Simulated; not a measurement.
**Si started on a Zn site in chalcopyrite ZnSiP2, 64 atoms, charge +1**

All numbers come from an electronic-structure code (PAW, plane waves, no spin–orbit coupling) at the single k point (¼, ¼, ¼) without its symmetry partners. The atoms were relaxed with PBEsol in a fixed cell; other functionals are single points on those atoms unless said otherwise. The valence top and gap of the host come from the perfect supercell at Γ, which can miss a band edge that doesn't fold there, PBEsol gap 1.13 eV, r²SCAN gap 1.50 eV. The charge correction uses an assumed dielectric constant of 11.

Cell: a = 10.705 Å, b = 10.705 Å, c = 10.445 Å, α = 90.00°, β = 90.00°, γ = 90.00°.

Nearest atoms after relaxation, from the placed atom (for vacancies from the middle of the vacant sites): P at 2.30 Å, P at 2.31 Å, P at 2.32 Å, P at 2.34 Å.

Chemical potentials μ are those of reference phases of the elements at zero temperature by the same functional (the usual solids, diamond for C, grey Sn, and the molecules H2, N2, O2, F2, Cl2, Br2 and S8).

```csv
functional,E(defect) − E(host) − Σ nμ + q·E_VBM (eV),monopole (eV),alignment (eV),formation energy at E_F = VBM (eV),moment (μB),"wall time, shared host"
PBEsol,0.98,0.17,-0.02,1.13,1.0,8.8 s on NVIDIA GB300 (relaxation)
r²SCAN,1.24,0.17,-0.01,1.40,1.0,9.5 s on NVIDIA GB300
```

r²SCAN one-electron levels near the gap (the ten most localised at most), from the host's valence top, not corrected for the charge's images:

```csv
level (eV),spin,filling,atoms sharing it,element of the atom with most weight
-0.28,up,1.00,49.3,spread
-0.27,down,1.00,49.2,spread
1.27,up,1.00,15.6,Si
1.69,down,0.00,32.3,spread
1.73,up,0.00,40.0,spread
1.80,down,0.00,44.9,spread
```

The charge may sit partly in a band of the host, at the cell's one k point and not at the band edge; then the formation energy is too high and the charge correction doesn't apply as it stands.

All elements are taken at their own reference at once; growth conditions shift these energies, within the limits that competing phases set.

One k point and a cell of this size can leave errors of several tenths of an eV in such numbers.
